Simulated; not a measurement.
Level of theory: DFT PBE, scalar-relativistic, plane waves, PAW. Cutoff 420 eV, Γ-centred meshes of about 0.25 Å⁻¹ or finer for metals and 0.3 Å⁻¹ for insulators (2π included), Gaussian smearing. No spin polarisation.

Temperature and zero-point effects are left out.

Two forms of Bi4BN3 were relaxed alike.

1.

```yaml
crystal:
  lattice:
    - [3.66428, 0.00000, 0.00000]
    - [0.00000, 5.11900, 0.00000]
    - [0.00000, 0.00000, 7.31664]
  atoms:
    - { symbol: B, position: [0.00000, 0.00000, 0.00000] }
    - { symbol: Bi, position: [0.00000, 0.50000, 0.50000] }
    - { symbol: Bi, position: [0.50000, 0.00000, 0.75328] }
    - { symbol: Bi, position: [0.00000, 0.50000, 0.00000] }
    - { symbol: Bi, position: [0.50000, 0.00000, 0.24672] }
    - { symbol: N, position: [0.50000, 0.50000, 0.25030] }
    - { symbol: N, position: [0.00000, 0.00000, 0.50000] }
    - { symbol: N, position: [0.50000, 0.50000, 0.74970] }
```

2.

```yaml
crystal:
  lattice:
    - [3.63551, -5.17797, 0.00000]
    - [3.63551, 5.17797, 0.00000]
    - [0.00000, 0.00000, 3.64934]
  atoms:
    - { symbol: B, position: [0.00000, 0.00000, 0.50000] }
    - { symbol: Bi, position: [0.75598, 0.75598, 0.00000] }
    - { symbol: Bi, position: [0.74897, 0.25103, 0.50000] }
    - { symbol: Bi, position: [0.24402, 0.24402, 0.00000] }
    - { symbol: Bi, position: [0.25103, 0.74897, 0.50000] }
    - { symbol: N, position: [0.50000, 0.00000, 0.00000] }
    - { symbol: N, position: [0.50000, 0.50000, 0.50000] }
    - { symbol: N, position: [0.00000, 0.50000, 0.00000] }
```

Problem. Which arrangement of the elements on these sites is preferred, and by what margin?

Solution. Cell 1 is lower, by 20 meV/atom. The two share one framework of sites and differ in which element sits where. Cell 1 has space group Pmmm (No. 47), 17.2 Å³/atom and no gap on its mesh; cell 2 has space group Cmmm (No. 65), 17.2 Å³/atom and no gap. Counting B or N atoms around Bi (for each partner element, those within 1.25 times its shortest distance or 1.15 times the sum of covalent radii, where it is the nearest in units of that sum or under 1.3), cell 1 and cell 2 both have Bi 6. Even the lower one lies +0.93 eV/atom against the reference forms of the elements (uncorrected), so neither is stable at this level. In cell 1, around B lie 6 Bi at 2.56–2.57 Å; Bi on a site of symmetry mmm is surrounded by 6 N at 2.56–2.59 Å; N on a site of symmetry mm2 is surrounded by 6 Bi at 2.56–2.59 Å; 3 more sites not described. In cell 2, B has 6 Bi at 2.55–2.60 Å; around Bi on a site of symmetry 2mm lie 2 B at 2.55 Å and 4 N at 2.59–2.61 Å; around N on a site of symmetry 2/m lie 6 Bi at 2.58–2.59 Å; 2 more sites not described. Both come from trial cells of a structure search, whose lowest cell (Cm, 18.9 Å³/atom) lies 108 meV/atom below the lower of the two.

The k mesh leaves some 4 meV/atom of noise in the energy of each metallic cell. Spin–orbit coupling, which can matter for Bi, is left out. Cells relaxed within their symmetry can be saddle points.

Cost: 3 of the runs behind this (PBE cell relaxation; inputs of 8 atoms) took 2.3 to 3.3 min of wall time each, on one thread of Intel Xeon Platinum 8375C (Ice Lake). Launch command: `dft run input.yaml --threads 1 --pin off --max-ram 2560MiB --backend cpu --events-out ev --progress --plain --runs-dir out`. The hosts were shared with other jobs. The program was a development build.
